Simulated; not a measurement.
# What a trial cell of Sr3Pd relaxes into

Method: DFT PBE, scalar-relativistic, plane waves, PAW. Cutoff 420 eV, Γ-centred k mesh, Gaussian smearing, no spin polarisation in the final step.

Sr3Pd was placed on the anti-AlF3 structure type (R-3c, No. 167), with Pd in place of Al, Sr in place of F, at a guessed volume.

```
CELL_PARAMETERS angstrom
3.47628 2.00703 5.85017
-3.47628 2.00703 5.85017
0.00000 -4.01406 5.85017
ATOMIC_POSITIONS crystal
Sr 0.17750 0.32250 0.75000
Sr 0.75000 0.17750 0.32250
Sr 0.32250 0.75000 0.17750
Sr 0.82250 0.67750 0.25000
Sr 0.25000 0.82250 0.67750
Sr 0.67750 0.25000 0.82250
Pd 0.50000 0.50000 0.50000
Pd 0.00000 0.00000 0.00000
```

Cell and atoms relax at zero pressure; the relaxation can't lower the symmetry of the start. After a coarse first stage the cell is made exact in the group found at 0.06 Å.

Formation energies are uncorrected and refer to the elements' standard structures at the same level.

Q: Which crystal results?

A: It keeps R-3c (No. 167). The result has the AlF3 structure. Conventional cell: a = 7.472 Å, c = 21.581 Å. Sr is coordinated by 2 Pd at 3.05 Å; Pd has 6 Sr at 3.05 Å.

Space group R-3c:H (No. 167). a = 7.472 Å, b = 7.472 Å, c = 21.581 Å, α = 90.00°, β = 90.00°, γ = 120.00°
| atom | site | symmetry | x | y | z |
| --- | --- | --- | --- | --- | --- |
| Sr | 18e | .2 | 0.3405 | 0.0000 | 0.2500 |
| Pd | 6b | -3. | 0.6667 | 0.3333 | 0.3333 |

Q: What are its volume, energy, density and gap?

A: The volume per atom is 43.48 Å³. The density is 3.53 g/cm³. The energy over the elements is -0.36 eV/atom and the gap on the 6×6×6 mesh is 0 eV (a metal).

The final run used a 6×6×6 mesh on its 8-atom cell and 0.10 eV smearing. The k mesh leaves about 4 meV/atom of noise in metals. A structure relaxed within its symmetry needn't be a true minimum.

Cost: 3 runs of about 4.5 core-minutes in all, on Arm Neoverse V1 (shared hosts).